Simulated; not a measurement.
The following input was run with an electronic-structure code.

```yaml
crystal:
  lattice:
    - [17.4, 0.0, 0.0]
    - [0.0, 9.8, 0.0]
    - [0.0, 0.0, 7.3110448485]
  atoms:
    - { symbol: In, position: [0.7425881443, 0.4747578711, 0.3333333333] }
    - { symbol: In, position: [0.5, 0.4747578711, 0.3333333333] }
    - { symbol: In, position: [0.6212940722, 0.4747578711, 0.8333333333] }
    - { symbol: In, position: [0.2574118557, 0.4747578711, 0.3333333333] }
    - { symbol: In, position: [0.3787059278, 0.4747578711, 0.8333333333] }
    - { symbol: P, position: [0.6212940722, 0.5252421289, 0.1666666667] }
    - { symbol: P, position: [0.7425881443, 0.5252421289, 0.6666666667] }
    - { symbol: P, position: [0.3787059278, 0.5252421289, 0.1666666667] }
    - { symbol: P, position: [0.5, 0.5252421289, 0.6666666667] }
    - { symbol: P, position: [0.2574118557, 0.5252421289, 0.6666666667] }
basis:
  ecutwfc: 420
kpoints:
  mp_grid: { grid: [1, 1, 5] }
hamiltonian:
  xc: pbe
scf:
  occupations: { method: gaussian, width: 0.05 }
output:
  forces: true
  stress: true
  eigenvalues: true
  populations: true
  write_density: true
  write_potential: true
  elf: true
  volumetric_format: npy
relax:
  adjacent_minimum: "off"
  f_tol: 0.02
  max_steps: 45
  cell: { fix: [a, b, alpha, beta, gamma], stress_tol: 0.03 }
```

Run as
```bash
dft run input.yaml --threads 4 --pin off --max-ram 11264MiB --backend cpu --events-out ev --progress --plain --runs-dir out
```

Computed with DFT PBE, scalar-relativistic, plane waves, PAW.

From the run's log, abridged (iterations and final results):

```
SCF iter   1: F=—  HF=-31761.484972 eV  |F-HF|=—  |Δ(HF+E_count)|=         —  Δρ=2.23e-3  dr2=2.12e-1  ethr=1.77e-3  ⟨swp⟩=8.3  Hψ=746  notcnv=0  defer=4
SCF iter   2: F=—  HF=-31761.476552 eV  |F-HF|=—  |Δ(HF+E_count)|=   8.42e-3  Δρ=1.60e-3  dr2=6.57e-2  ethr=2.36e-4  ⟨swp⟩=3.3  Hψ=365  notcnv=0  defer=11
SCF iter   3: F=—  HF=-31761.468115 eV  |F-HF|=—  |Δ(HF+E_count)|=   8.44e-3  Δρ=8.31e-4  dr2=2.76e-2  ethr=7.30e-5  ⟨swp⟩=3.0  Hψ=321  notcnv=0  defer=11
SCF iter   4: F=—  HF=-31761.463895 eV  |F-HF|=—  |Δ(HF+E_count)|=   4.22e-3  Δρ=3.58e-4  dr2=5.19e-3  ethr=3.07e-5  ⟨swp⟩=3.0  Hψ=328  notcnv=0  defer=11
SCF iter   5: F=—  HF=-31761.463294 eV  |F-HF|=—  |Δ(HF+E_count)|=   6.02e-4  Δρ=1.25e-4  dr2=5.99e-4  ethr=5.77e-6  ⟨swp⟩=3.0  Hψ=308  notcnv=0  defer=11
SCF iter   6: F=—  HF=-31761.463256 eV  |F-HF|=—  |Δ(HF+E_count)|=   3.79e-5  Δρ=4.32e-5  dr2=4.50e-5  ethr=6.66e-7  ⟨swp⟩=2.0  Hψ=278  notcnv=0  defer=11
SCF iter   7: F=—  HF=-31761.463215 eV  |F-HF|=—  |Δ(HF+E_count)|=   4.12e-5  Δρ=1.79e-5  dr2=7.21e-6  ethr=5.00e-8  ⟨swp⟩=2.0  Hψ=290  notcnv=0  defer=11
SCF iter   8: F=—  HF=-31761.463217 eV  |F-HF|=—  |Δ(HF+E_count)|=   2.15e-6  Δρ=7.64e-6  dr2=2.09e-6  ethr=8.01e-9  ⟨swp⟩=2.0  Hψ=278  notcnv=0  defer=11
SCF iter   9: F=—  HF=-31761.463217 eV  |F-HF|=—  |Δ(HF+E_count)|=   1.35e-8  Δρ=3.66e-6  dr2=4.24e-7  ethr=2.32e-9  ⟨swp⟩=3.0  Hψ=322  notcnv=0  defer=11
SCF iter  10: F=—  HF=-31761.463217 eV  |F-HF|=—  |Δ(HF+E_count)|=   1.18e-8  Δρ=1.76e-6  dr2=1.03e-7  ethr=1.11e-10  ⟨swp⟩=21.7  Hψ=1485  notcnv=0
SCF iter  11: F=-31761.463217 eV  HF=-31761.463217 eV  |F-HF|=4.94e-9  |Δ(HF+E_count)|=   1.03e-9  Δρ=6.56e-7  dr2=1.39e-8  ethr=1.11e-10  ⟨swp⟩=10.7  Hψ=1132  notcnv=0
SCF 1 converged in 11 iterations: F = -31761.463217 eV  dr2 = 1.39e-8
relax step   1: F+E_penalty+E_count = -31761.46321681 eV  Δ(F+E_penalty+E_count) = +0.000e0 eV  max|allowed force component| = 8.560e-1 eV/Å  Δτ_max = 0.0000 Å  P = -0.018 GPa  Ω = 1246.679 Å³  fix = [a, b, alpha, beta, gamma]  reactions: a +0.180, b +0.044 GPa; alpha +0.059 GPa/rad (11 SCF iters, dr2 threshold 1.00e-7 eV, accepted)
Crystal: 10 atoms, lattice volume = 1243.433 Å³
Basis set: ecut = 420 eV, 24331 PW (Γ), exchange–correlation on 240×144×100 points (8 copies of the dense FFT grid, shifted against one another)
Initial density: handed on by an earlier stage of this run
Initial wavefunctions: those handed on with the density
SCF iter   1: F=—  HF=-31762.390123 eV  |F-HF|=—  |Δ(HF+E_count)|=         —  Δρ=4.14e-3  dr2=3.22e-1  ethr=3.59e-4  ⟨swp⟩=3.3  Hψ=930  notcnv=0
SCF iter   2: F=—  HF=-31762.347017 eV  |F-HF|=—  |Δ(HF+E_count)|=   4.31e-2  Δρ=2.37e-3  dr2=2.03e-1  ethr=3.58e-4  ⟨swp⟩=4.0  Hψ=278  notcnv=0
SCF iter   3: F=—  HF=-31762.317348 eV  |F-HF|=—  |Δ(HF+E_count)|=   2.97e-2  Δρ=7.87e-4  dr2=1.37e-2  ethr=2.25e-4  ⟨swp⟩=3.0  Hψ=258  notcnv=0  defer=9
SCF iter   4: F=—  HF=-31762.316278 eV  |F-HF|=—  |Δ(HF+E_count)|=   1.07e-3  Δρ=2.23e-4  dr2=9.67e-4  ethr=1.53e-5  ⟨swp⟩=3.0  Hψ=335  notcnv=0  defer=9
SCF iter   5: F=—  HF=-31762.316198 eV  |F-HF|=—  |Δ(HF+E_count)|=   7.97e-5  Δρ=8.33e-5  dr2=1.71e-4  ethr=1.07e-6  ⟨swp⟩=2.0  Hψ=291  notcnv=0  defer=9
SCF iter   6: F=—  HF=-31762.316224 eV  |F-HF|=—  |Δ(HF+E_count)|=   2.62e-5  Δρ=3.05e-5  dr2=2.42e-5  ethr=1.91e-7  ⟨swp⟩=3.0  Hψ=323  notcnv=0  defer=9
SCF iter   7: F=—  HF=-31762.316229 eV  |F-HF|=—  |Δ(HF+E_count)|=   4.40e-6  Δρ=1.08e-5  dr2=2.59e-6  ethr=2.69e-8  ⟨swp⟩=2.0  Hψ=267  notcnv=0  defer=9
SCF iter   8: F=-31762.316230 eV  HF=-31762.316230 eV  |F-HF|=4.84e-8  |Δ(HF+E_count)|=   8.83e-7  Δρ=3.48e-6  dr2=2.73e-7  ethr=1.11e-9  ⟨swp⟩=21.3  Hψ=1560  notcnv=0
SCF 2 converged in 8 iterations: F = -31762.316230 eV  dr2 = 2.73e-7
relax step   2: F+E_penalty+E_count = -31762.31622980 eV  Δ(F+E_penalty+E_count) = -8.530e-1 eV  max|allowed force component| = 9.507e-1 eV/Å  Δτ_max = 0.1995 Å  P = -0.202 GPa  Ω = 1243.433 Å³  energy of the carried Pulay correction = +1.476e-4 eV  fix = [a, b, alpha, beta, gamma]  reactions: a -0.162, b -0.009 GPa; alpha +0.042 GPa/rad (8 SCF iters, dr2 threshold 1.00e-6 eV, accepted)
Crystal: 10 atoms, lattice volume = 1241.458 Å³
Basis set: ecut = 420 eV, 24283 PW (Γ), exchange–correlation on 240×144×100 points (8 copies of the dense FFT grid, shifted against one another)
SCF iter   1: F=—  HF=-31762.927814 eV  |F-HF|=—  |Δ(HF+E_count)|=         —  Δρ=3.10e-3  dr2=1.13e-1  ethr=1.26e-4  ⟨swp⟩=3.0  Hψ=941  notcnv=0
SCF iter   2: F=—  HF=-31762.903624 eV  |F-HF|=—  |Δ(HF+E_count)|=   2.42e-2  Δρ=1.46e-3  dr2=2.17e-2  ethr=1.25e-4  ⟨swp⟩=3.0  Hψ=236  notcnv=0
SCF iter   3: F=—  HF=-31762.902589 eV  |F-HF|=—  |Δ(HF+E_count)|=   1.03e-3  Δρ=5.89e-4  dr2=1.32e-2  ethr=2.41e-5  ⟨swp⟩=3.0  Hψ=375  notcnv=0
SCF iter   4: F=—  HF=-31762.900011 eV  |F-HF|=—  |Δ(HF+E_count)|=   2.58e-3  Δρ=1.48e-4  dr2=4.28e-4  ethr=1.47e-5  ⟨swp⟩=2.0  Hψ=202  notcnv=0
SCF iter   5: F=—  HF=-31762.899994 eV  |F-HF|=—  |Δ(HF+E_count)|=   1.65e-5  Δρ=8.81e-5  dr2=4.21e-4  ethr=4.75e-7  ⟨swp⟩=3.0  Hψ=224  notcnv=0
SCF iter   6: F=—  HF=-31762.899947 eV  |F-HF|=—  |Δ(HF+E_count)|=   4.71e-5  Δρ=3.28e-5  dr2=1.29e-5  ethr=4.67e-7  ⟨swp⟩=2.0  Hψ=204  notcnv=0
SCF iter   7: F=—  HF=-31762.899951 eV  |F-HF|=—  |Δ(HF+E_count)|=   4.52e-6  Δρ=1.14e-5  dr2=2.30e-6  ethr=1.44e-8  ⟨swp⟩=3.0  Hψ=338  notcnv=0
SCF iter   8: F=-31762.899952 eV  HF=-31762.899952 eV  |F-HF|=3.29e-8  |Δ(HF+E_count)|=   7.86e-7  Δρ=3.84e-6  dr2=2.16e-7  ethr=1.11e-9  ⟨swp⟩=15.7  Hψ=1400  notcnv=0
SCF 3 converged in 8 iterations: F = -31762.899952 eV  dr2 = 2.16e-7
relax step   3: F+E_penalty+E_count = -31762.89995232 eV  Δ(F+E_penalty+E_count) = -5.837e-1 eV  max|allowed force component| = 7.547e-1 eV/Å  Δτ_max = 0.1948 Å  P = -0.308 GPa  Ω = 1241.458 Å³  energy of the carried Pulay correction = +2.376e-4 eV  fix = [a, b, alpha, beta, gamma]  reactions: a -0.390, b -0.045 GPa; alpha +0.002 GPa/rad (8 SCF iters, dr2 threshold 1.00e-6 eV, accepted)
Crystal: 10 atoms, lattice volume = 1233.677 Å³
Basis set: ecut = 420 eV, 24079 PW (Γ), exchange–correlation on 240×144×100 points (8 copies of the dense FFT grid, shifted against one another)
SCF iter   1: F=—  HF=-31763.318463 eV  |F-HF|=—  |Δ(HF+E_count)|=         —  Δρ=3.57e-3  dr2=1.75e-1  ethr=1.96e-4  ⟨swp⟩=2.0  Hψ=1006  notcnv=0
SCF iter   2: F=—  HF=-31763.282672 eV  |F-HF|=—  |Δ(HF+E_count)|=   3.58e-2  Δρ=1.66e-3  dr2=3.62e-2  ethr=1.95e-4  ⟨swp⟩=4.0  Hψ=396  notcnv=0
SCF iter   3: F=—  HF=-31763.284320 eV  |F-HF|=—  |Δ(HF+E_count)|=   1.65e-3  Δρ=9.39e-4  dr2=4.27e-2  ethr=4.03e-5  ⟨swp⟩=3.0  Hψ=259  notcnv=0
SCF iter   4: F=—  HF=-31763.279094 eV  |F-HF|=—  |Δ(HF+E_count)|=   5.23e-3  Δρ=3.79e-4  dr2=5.23e-3  ethr=4.03e-5  ⟨swp⟩=3.0  Hψ=235  notcnv=0
SCF iter   5: F=—  HF=-31763.278538 eV  |F-HF|=—  |Δ(HF+E_count)|=   5.56e-4  Δρ=1.02e-4  dr2=1.61e-4  ethr=5.81e-6  ⟨swp⟩=2.0  Hψ=211  notcnv=0
SCF iter   6: F=—  HF=-31763.278450 eV  |F-HF|=—  |Δ(HF+E_count)|=   8.83e-5  Δρ=4.42e-5  dr2=2.26e-5  ethr=1.78e-7  ⟨swp⟩=2.0  Hψ=214  notcnv=0
   ...
Crystal: 10 atoms, lattice volume = 1188.192 Å³
Basis set: ecut = 420 eV, 23293 PW (Γ), exchange–correlation on 240×144×100 points (8 copies of the dense FFT grid, shifted against one another)
SCF iter   1: F=—  HF=-31763.962012 eV  |F-HF|=—  |Δ(HF+E_count)|=         —  Δρ=2.37e-3  dr2=9.60e-2  ethr=1.04e-4  ⟨swp⟩=2.0  Hψ=910  notcnv=0
SCF iter   2: F=—  HF=-31763.943118 eV  |F-HF|=—  |Δ(HF+E_count)|=   1.89e-2  Δρ=1.15e-3  dr2=1.75e-2  ethr=1.04e-4  ⟨swp⟩=4.0  Hψ=341  notcnv=0
SCF iter   3: F=—  HF=-31763.941959 eV  |F-HF|=—  |Δ(HF+E_count)|=   1.16e-3  Δρ=6.24e-4  dr2=8.65e-3  ethr=1.95e-5  ⟨swp⟩=2.0  Hψ=203  notcnv=0
SCF iter   4: F=—  HF=-31763.941546 eV  |F-HF|=—  |Δ(HF+E_count)|=   4.13e-4  Δρ=2.79e-4  dr2=4.03e-3  ethr=9.62e-6  ⟨swp⟩=2.0  Hψ=220  notcnv=0
SCF iter   5: F=—  HF=-31763.940976 eV  |F-HF|=—  |Δ(HF+E_count)|=   5.70e-4  Δρ=8.11e-5  dr2=1.16e-4  ethr=4.48e-6  ⟨swp⟩=2.0  Hψ=198  notcnv=0
SCF iter   6: F=—  HF=-31763.940887 eV  |F-HF|=—  |Δ(HF+E_count)|=   8.91e-5  Δρ=3.39e-5  dr2=1.18e-5  ethr=1.29e-7  ⟨swp⟩=3.0  Hψ=249  notcnv=0
SCF iter   7: F=—  HF=-31763.940893 eV  |F-HF|=—  |Δ(HF+E_count)|=   5.50e-6  Δρ=1.15e-5  dr2=2.46e-6  ethr=1.31e-8  ⟨swp⟩=2.0  Hψ=238  notcnv=0
SCF iter   8: F=-31763.940893 eV  HF=-31763.940893 eV  |F-HF|=4.35e-8  |Δ(HF+E_count)|=   5.92e-7  Δρ=2.80e-6  dr2=1.76e-7  ethr=1.11e-9  ⟨swp⟩=16.0  Hψ=1502  notcnv=0
SCF 13 converged in 8 iterations: F = -31763.940893 eV  dr2 = 1.76e-7
relax step  13: F+E_penalty+E_count = -31763.94089318 eV  Δ(F+E_penalty+E_count) = -1.104e-2 eV  max|allowed force component| = 1.327e-1 eV/Å  Δτ_max = 0.1985 Å  P = +0.050 GPa  Ω = 1188.192 Å³  energy of the carried Pulay correction = +2.720e-3 eV  fix = [a, b, alpha, beta, gamma]  reactions: a +0.100, b +0.053 GPa; alpha +0.006 GPa/rad (8 SCF iters, dr2 threshold 1.00e-6 eV, accepted)
Crystal: 10 atoms, lattice volume = 1185.183 Å³
Basis set: ecut = 420 eV, 23229 PW (Γ), exchange–correlation on 240×144×100 points (8 copies of the dense FFT grid, shifted against one another)
SCF iter   1: F=—  HF=-31763.951409 eV  |F-HF|=—  |Δ(HF+E_count)|=         —  Δρ=9.49e-4  dr2=1.44e-2  ethr=1.49e-5  ⟨swp⟩=4.0  Hψ=1021  notcnv=0
SCF iter   2: F=—  HF=-31763.948375 eV  |F-HF|=—  |Δ(HF+E_count)|=   3.03e-3  Δρ=5.25e-4  dr2=2.86e-3  ethr=1.49e-5  ⟨swp⟩=3.0  Hψ=300  notcnv=0
SCF iter   3: F=—  HF=-31763.948065 eV  |F-HF|=—  |Δ(HF+E_count)|=   3.10e-4  Δρ=2.13e-4  dr2=7.83e-4  ethr=3.17e-6  ⟨swp⟩=2.3  Hψ=224  notcnv=0
SCF iter   4: F=—  HF=-31763.947884 eV  |F-HF|=—  |Δ(HF+E_count)|=   1.81e-4  Δρ=6.44e-5  dr2=1.21e-4  ethr=8.70e-7  ⟨swp⟩=2.3  Hψ=208  notcnv=0
SCF iter   5: F=—  HF=-31763.947875 eV  |F-HF|=—  |Δ(HF+E_count)|=   8.91e-6  Δρ=3.01e-5  dr2=4.60e-5  ethr=1.34e-7  ⟨swp⟩=2.0  Hψ=220  notcnv=0
SCF iter   6: F=—  HF=-31763.947869 eV  |F-HF|=—  |Δ(HF+E_count)|=   5.85e-6  Δρ=1.14e-5  dr2=1.26e-6  ethr=5.11e-8  ⟨swp⟩=2.0  Hψ=191  notcnv=0
SCF iter   7: F=-31763.947870 eV  HF=-31763.947870 eV  |F-HF|=5.29e-8  |Δ(HF+E_count)|=   5.01e-7  Δρ=3.97e-6  dr2=2.71e-7  ethr=1.11e-9  ⟨swp⟩=16.0  Hψ=1474  notcnv=0
SCF 14 converged in 7 iterations: F = -31763.947870 eV  dr2 = 2.71e-7
relax step  14: F+E_penalty+E_count = -31763.94786953 eV  Δ(F+E_penalty+E_count) = -6.976e-3 eV  max|allowed force component| = 2.913e-2 eV/Å  Δτ_max = 0.0842 Å  P = +0.012 GPa  Ω = 1185.183 Å³  energy of the carried Pulay correction = +2.863e-3 eV  fix = [a, b, alpha, beta, gamma]  reactions: a +0.018, b +0.004 GPa; alpha -0.010 GPa/rad (7 SCF iters, dr2 threshold 1.00e-6 eV, accepted)
Crystal: 10 atoms, lattice volume = 1187.042 Å³
Basis set: ecut = 420 eV, 23269 PW (Γ), exchange–correlation on 240×144×100 points (8 copies of the dense FFT grid, shifted against one another)
SCF iter   1: F=—  HF=-31763.949435 eV  |F-HF|=—  |Δ(HF+E_count)|=         —  Δρ=3.48e-4  dr2=1.45e-3  ethr=1.57e-6  ⟨swp⟩=3.0  Hψ=927  notcnv=0
SCF iter   2: F=—  HF=-31763.949088 eV  |F-HF|=—  |Δ(HF+E_count)|=   3.48e-4  Δρ=1.57e-4  dr2=2.52e-4  ethr=1.57e-6  ⟨swp⟩=2.0  Hψ=269  notcnv=0
SCF iter   3: F=—  HF=-31763.949049 eV  |F-HF|=—  |Δ(HF+E_count)|=   3.85e-5  Δρ=6.51e-5  dr2=5.87e-5  ethr=2.80e-7  ⟨swp⟩=2.0  Hψ=218  notcnv=0
SCF iter   4: F=—  HF=-31763.949042 eV  |F-HF|=—  |Δ(HF+E_count)|=   7.48e-6  Δρ=1.79e-5  dr2=1.06e-5  ethr=6.53e-8  ⟨swp⟩=2.0  Hψ=210  notcnv=0
SCF iter   5: F=—  HF=-31763.948943 eV  |F-HF|=—  |Δ(HF+E_count)|=   9.87e-5  Δρ=6.89e-6  dr2=1.84e-6  ethr=1.17e-8  ⟨swp⟩=3.0  Hψ=246  notcnv=0
SCF iter   6: F=—  HF=-31763.948943 eV  |F-HF|=—  |Δ(HF+E_count)|=   8.20e-8  Δρ=3.66e-6  dr2=3.97e-7  ethr=2.05e-9  ⟨swp⟩=2.0  Hψ=201  notcnv=0
SCF iter   7: F=-31763.948943 eV  HF=-31763.948943 eV  |F-HF|=7.67e-9  |Δ(HF+E_count)|=   6.75e-9  Δρ=1.50e-6  dr2=2.95e-8  ethr=5.89e-11  ⟨swp⟩=12.0  Hψ=1460  notcnv=0
SCF 15 converged in 7 iterations: F = -31763.948943 eV  dr2 = 2.95e-8
relax step  15: F+E_penalty+E_count = -31763.94894322 eV  Δ(F+E_penalty+E_count) = -1.074e-3 eV  max|allowed force component| = 1.759e-2 eV/Å  Δτ_max = 0.0177 Å  P = +0.004 GPa  Ω = 1187.042 Å³  energy of the carried Pulay correction = +2.775e-3 eV  fix = [a, b, alpha, beta, gamma]  reactions: a +0.010, b +0.004 GPa; alpha +0.004 GPa/rad (7 SCF iters, dr2 threshold 5.30e-8 eV, accepted)
Basis set: ecut = 420 eV, 23269 PW (Γ), exchange–correlation on 240×144×96 points (8 copies of the dense FFT grid, shifted against one another)
Initial wavefunctions: pseudopotential atomic-orbital guess (no wavefunctions were taken with the density)
SCF iter   1: F=—  HF=-31763.946300 eV  |F-HF|=—  |Δ(HF+E_count)|=         —  Δρ=3.84e-5  dr2=2.99e-6  ethr=9.34e-7  ⟨swp⟩=3.7  Hψ=1295  notcnv=0
SCF iter   2: F=—  HF=-31763.946402 eV  |F-HF|=—  |Δ(HF+E_count)|=   1.01e-4  Δρ=1.81e-5  dr2=6.24e-7  ethr=3.32e-9  ⟨swp⟩=3.0  Hψ=329  notcnv=0
SCF iter   3: F=—  HF=-31763.946403 eV  |F-HF|=—  |Δ(HF+E_count)|=   1.12e-6  Δρ=3.53e-6  dr2=8.46e-8  ethr=6.94e-10  ⟨swp⟩=3.0  Hψ=314  notcnv=0
SCF iter   4: F=—  HF=-31763.946403 eV  |F-HF|=—  |Δ(HF+E_count)|=   5.91e-8  Δρ=1.60e-6  dr2=1.59e-7  ethr=9.40e-11  ⟨swp⟩=3.0  Hψ=352  notcnv=0
SCF iter   5: F=—  HF=-31763.946403 eV  |F-HF|=—  |Δ(HF+E_count)|=   2.43e-8  Δρ=3.17e-7  dr2=9.08e-10  ethr=9.40e-11  ⟨swp⟩=2.0  Hψ=194  notcnv=0
SCF iter   6: F=—  HF=-31763.946403 eV  |F-HF|=—  |Δ(HF+E_count)|=  2.91e-10  Δρ=1.38e-7  dr2=1.46e-10  ethr=1.01e-12  ⟨swp⟩=3.7  Hψ=367  notcnv=0
SCF iter   7: F=-31763.946403 eV  HF=-31763.946403 eV  |F-HF|=4.00e-11  |Δ(HF+E_count)|=  4.73e-11  Δρ=4.82e-8  dr2=1.71e-11  ethr=1.00e-12  ⟨swp⟩=10.0  Hψ=953  notcnv=0
SCF 16 converged in 7 iterations: F = -31763.946403 eV  dr2 = 1.71e-11
WARN: The output density's exchange-correlation potential varies sharply where the density is thin. Do not read a vacuum level from v_tot or v_xc, or from such a field of the output density. On a cell that repeats whose density bears no net charge and no dipole along the vacuum's axis use v_es (v_loc + v_h of the components); under efield.dipole_correction with no amplitude use v_es + v_field, which holds any external_charges[].barrier, or the levels of the report's work_function block, which leave it out; under a non-zero efield.amplitude the vacuum is tilted and has no level; on a cell that repeats and bears such a dipole with no correction it is tilted too, and efield.dipole_correction wi ...
SCF converged after 7 iterations
Free energy (F): -31763.946403 eV
Harris-Foulkes:  -31763.946403 eV  (|F-HF|=4.00e-11)
Internal energy: -31763.946403 eV  (E = F + TS)
E sigma→0 (E₀):  -31763.946403 eV
Fermi energy:    -1.945839 eV
--- Per-component energies (eV) ---
  E_band       = -1101.770726
  E_kinetic    = 1547.564076
  E_local      = -22591.972280  (includes V_loc(G=0)·N_el)
  E_nonlocal   = 2003.900018
  E_hartree    = 10136.503489
  E_xc         = -1375.013433
  E_vxc        = -787.285062  (∫ρ·V_xc dr)
  E_paw        = -23616.503975  (= ΣΔE_a)
  E_vpaw       = -1546.984553  (= ΣTr[D̂ρ^β])
  E_aug_tail   = 0.000146  (compensation charges beyond the density's cutoff)
  E_ewald      = 2131.575557
  E_smearing   =  0.000000  (= −TS)
--- Forces (eV/Å), atoms counted from 1 ---
  atom   1  In     0.00906512    -0.00626504     0.00263451
  atom   2  In     0.00000000     0.00670741     0.00509743
  atom   3  In     0.00026493    -0.00435561     0.00054784
  atom   4  In    -0.00906512    -0.00626504     0.00263451
  atom   5  In    -0.00026493    -0.00435561     0.00054784
  atom   6  P      0.00628358     0.00239280     0.00212565
  atom   7  P     -0.00234890     0.00494729     0.00082771
  atom   8  P     -0.00628358     0.00239280     0.00212565
  atom   9  P      0.00000000    -0.00014616    -0.01737003
  atom  10  P      0.00234890     0.00494729     0.00082771
--- Stress (GPa, compression-positive) ---
        0.009516       0.000000       0.000000
        0.000000       0.003487      -0.004424
        0.000000      -0.004424      -0.003393
  P = ⅓ Tr σ = 0.0032 GPa (0.032 kbar)
--- Band table (eV) ---
  k-point 0: bands = ["-17.2377", "-17.2320", "-17.0291", "-17.0115", "-17.0063", "-16.9864", "-16.9787", "-16.9690", "-16.8907", "-16.8730", "-16.8638", "-16.8089", "-16.8039", "-16.7663", "-16.7630", "-16.7032", "-16.6758", "-16.6508", "-16.6264", "-16.5971", "-16.5849", "-16.5740", "-16.5589", "-16.5547", "-16.5145", "-12.7075", "-12.1430", "-11.4780", "-11.4118", "-11.3912", "-7.7565", "-7.2541", "-6.8257", "-6.3339", "-5.7941", "-4.8850", "-4.8782", "-4.3636", "-4.2379", "-3.7448", "-3.5731", "-3.4352", "-3.1948", "-2.7842", "-2.6528", "-1.2389", "-0.7030", "-0.5135", "-0.3100", "0.0664", "0.1192", "0.3979", "0.6202", "0.8590", "1.2116"]
  k-point 1: bands = ["-17.2383", "-17.2326", "-17.0336", "-17.0144", "-17.0040", "-16.9859", "-16.9788", "-16.9698", "-16.8902", "-16.8725", "-16.8638", "-16.8073", "-16.8057", "-16.7651", "-16.7598", "-16.7061", "-16.6759", "-16.6513", "-16.6255", "-16.5957", "-16.5819", "-16.5730", "-16.5586", "-16.5513", "-16.5145", "-12.6293", "-12.1118", "-11.6223", "-11.4610", "-11.4143", "-7.5251", "-7.3484", "-6.8996", "-6.2778", "-5.8770", "-4.7958", "-4.7149", "-4.2111", "-4.1272", "-3.8525", "-3.7045", "-3.4435", "-3.2242", "-2.7375", "-2.7264", "-1.1504", "-0.5191", "-0.4963", "-0.2208", "-0.0038", "0.0547", "0.3221", "0.5131", "0.7880", "0.8941"]
  k-point 2: bands = ["-17.2393", "-17.2335", "-17.0401", "-17.0191", "-17.0012", "-16.9853", "-16.9790", "-16.9709", "-16.8892", "-16.8716", "-16.8636", "-16.8083", "-16.8050", "-16.7631", "-16.7556", "-16.7108", "-16.6753", "-16.6515", "-16.6250", "-16.5937", "-16.5758", "-16.5719", "-16.5583", "-16.5456", "-16.5149", "-12.4201", "-12.0487", "-11.9610", "-11.5532", "-11.4134", "-7.4453", "-7.2258", "-6.8170", "-6.3090", "-6.1343", "-4.4203", "-4.3796", "-4.0855", "-4.0241", "-3.9408", "-3.7631", "-3.5227", "-3.4774", "-2.8014", "-2.7103", "-0.9501", "-0.5913", "-0.3154", "-0.1617", "-0.0780", "0.1470", "0.3110", "0.3860", "0.6107", "0.6424"]
--- Relaxed structure (15 steps of the walk, 15 accepted, 1 SCFs on fresh bases) ---
  F+E_penalty+E_count = -31763.94640284 eV   max|allowed force component| = 1.737e-2 eV/Å   (the final SCF, on the basis selected at the relaxed cell)
  cell:  # Å, volume = 1187.0424 Å³
    - [17.4, 8.75131577e-128, 0.0]
    - [4.92890198e-128, 9.8, 9.28271574e-113]
    - [0.0, 6.92513787e-113, 6.96130914]
  atoms:
    - { symbol: In, position: [0.68217284, 0.44533037, 0.38110857] }
    - { symbol: In, position: [0.49999999, 0.58531370, 0.31226858] }
    - { symbol: In, position: [0.61321843, 0.49453641, 0.80641693] }
    - { symbol: In, position: [0.31782715, 0.44533037, 0.38110857] }
    - { symbol: In, position: [0.38678156, 0.49453641, 0.80641693] }
    - { symbol: P, position: [0.62796686, 0.59980244, 0.14023478] }
    - { symbol: P, position: [0.72040136, 0.35358715, 0.68110463] }
    - { symbol: P, position: [0.37203313, 0.59980244, 0.14023478] }
    - { symbol: P, position: [0.49999999, 0.62817350, 0.67000155] }
    - { symbol: P, position: [0.27959863, 0.35358715, 0.68110463] }
--- Löwdin populations: 10 sites ---
  site symbol q [e]
     0     In     12.5528
     1     In     12.6266
     2     In     12.6482
     3     In     12.5528
     4     In     12.6482
     5      P      5.2870
     6      P      5.3107
     7      P      5.2870
     8      P      5.3288
     9      P      5.3107
  spilling = 0.004969 (of n_electrons = 90.000000)
```

The relaxation met its thresholds.

Time: 55 s on 4 threads of AMD EPYC 9R45 96-Core Processor (Zen 5), with other jobs on the host, peak memory 1.5 GiB.